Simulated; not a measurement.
This input for zincblende-structured YP was spoiled on purpose:

```yaml
crystal:
  lattice:
    - [0.0, 3.1119719581, 3.1119719581]
    - [3.1119719581, 0.0, 3.1119719581]
    - [3.1119719581, 3.1119719581, 0.0]
  atoms:
    - { symbol: "Y", position: [0.0, 0.0, 0.0] }
    - { symbol: P, position: [0.25, 0.25, 0.25] }
basis:
  ecutwfc: 420
  ecutrho_ratio: 4
kpoints:
  mp_grid: { grid: [8, 8, 8] }
hamiltonian:
  xc: pbesol
scf:
  occupations: { method: gaussian, width: 0.05 }
  max_iter: 3
output:
  forces: true
  stress: true
```

Launched as:
```sh
dft run input.yaml --threads 4 --pin off --max-ram 4096MiB --backend cpu --events-out ev --progress --plain --runs-dir out
```

Question: What is wrong with it?

Answer: Too few SCF iterations. Against the sound input: scf.max_iter: 3.

What the program printed:

SCF trace (energy estimate counted from the last row):
```tsv
iteration	ΔE (eV)	density residual (eV)
1	-6.6e-04	4.68e-3
2	-4.3e-05	4.36e-4
3	0.000	9.09e-5
```

```
Error: did not converge after 3 iterations: dr2 = 9.09e-5 (threshold 1.00e-7), under the density mixer `msr1`, which `scf.mixing.algorithm: auto` chose by the deck's other keys (type `scf.mixing.algorithm: msr1` to keep it); raise `scf.max_iter`, which need not help a stalled SCF, or adjust the mixing (`scf.mixing`) or, under a smearing, its width (`scf.occupations.width`, in either direction: another width is another result); this SCF holds its density and magnetisation to the symmetry operations that it keeps, and cannot end on a state that breaks one of them: if the state sought breaks one, re-run with `crystal.symmetry.detect: false`, without `crystal.symmetry.time_reversal: true`, on a non-collinear deck whose state breaks time reversal, with `crystal.symmetry.time_reversal: false` beside it (there exact exchange or a DFT+U term alone can polarise the run; a magnetic state wants starting …
```

The run ended without convergence.  The run before the change (PBEsol, 420 eV, 8×8×8 mesh) gave:

| run | P (GPa) | gap on the mesh (eV) | cell moment (μB) | largest force component (eV/Å) |
| --- | --- | --- | --- | --- |
| sound | 0.0 | 1.51 | – | 0.000 |

This is a trial structure; measured cells of the compound in the Crystallography Open Database are in space group Fm-3m (rock salt).

Of that run: Semilocal functionals underestimate band gaps, commonly by a third or more.

Time and hardware: of two timed runs behind this (inputs of 2 atoms; 1 unconverged or failed), the shorter lasted 0.93 s of wall time and the longer 6.8 s, on 4 threads (processor not recorded). The program was a development build.
